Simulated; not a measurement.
Computed with DFT PBE, scalar-relativistic, plane waves, PAW. Cutoff 420 eV, Γ-centred meshes of about 0.25 Å⁻¹ or finer for metals and 0.3 Å⁻¹ for insulators (2π included), Gaussian smearing. No spin polarisation.

Temperature and zero-point effects are left out.

Two relaxed structures of Al₂In₃:

A. Space group P4/mmm (No. 123), tetragonal, a = 3.711 Å, c = 17.218 Å. Al on its first site is surrounded by 8 In at 3.02–3.14 Å, 1 Al at 3.02 Å, 4 Al at 3.71 Å and 1 In at 3.88 Å; around Al on its second site lie 1 Al at 3.02 Å, 8 In at 3.04–3.13 Å, 1 Al at 3.41 Å and 4 Al at 3.71 Å; In on a site of symmetry 4mm is surrounded by 4 Al at 3.14 Å, 5 In at 3.22–3.39 Å and 4 In at 3.71 Å; In on a second site of symmetry 4mm has 8 Al at 3.02–3.04 Å, 2 In at 3.22–3.23 Å and 4 In at 3.71 Å; In on a site of symmetry 4/mmm is surrounded by 8 Al at 3.13 Å, 2 In at 3.23 Å and 4 In at 3.71 Å; 1 more site not described.

B. Space group P4mm (No. 99), tetragonal, a = 3.932 Å, c = 8.909 Å. Al is surrounded by 4 Al at 2.78 Å and 4 In at 2.94–2.98 Å; In on its first site has 5 In at 2.99–3.15 Å; In on its second site is surrounded by 4 Al at 2.94 Å and 1 In at 2.99 Å; In on its third site is surrounded by 4 Al at 2.98 Å, 4 In at 3.15 Å and 4 In at 3.93 Å.

Problem. Which would you expect to be lower, and how large is the difference?

Solution. A is lower, by 16 meV/atom. A has space group P4/mmm (No. 123), 23.7 Å³/atom and no gap on its mesh; B has space group P4mm (No. 99), 27.6 Å³/atom and no gap. Counting all near atoms (those within 1.25 times the shortest distance at each site; a plus sign parts nearer from farther groups; a slash parts the counts of unlike sites), A has Al 9+4/14, In 13/10+4/14 and B has Al 8, In 5/8. The denser one is the lower, and pressure would at first widen the difference. Even the lower one lies +0.17 eV/atom against the reference forms of the elements (uncorrected), so neither is stable at this level. Both come from trial cells of a structure search, whose lowest cell (P4_2/mnm, 23.6 Å³/atom) lies 43 meV/atom below the lower of the two.

For metals, differences of a few meV/atom aren't resolved. With atoms moved at random, A ended within 5 meV/atom of its own energy, in a cell of lower symmetry. Other cells relaxed within their symmetry can be saddle points. Some structure types and database cells were kept out of the candidates from the start, so a known form may be missing.

Time and hardware: 3 of the runs behind this (PBE cell relaxation; inputs of 5 to 20 atoms) took 40 s to 2.7 min of wall time each, on 1 to 4 threads of Arm Neoverse V2. Launch command of the longest: `dft run input.yaml --threads 1 --pin off --max-ram 2560MiB --backend cpu --events-out ev --progress --plain --runs-dir out`. The hosts were shared with other jobs. The program was a development build.
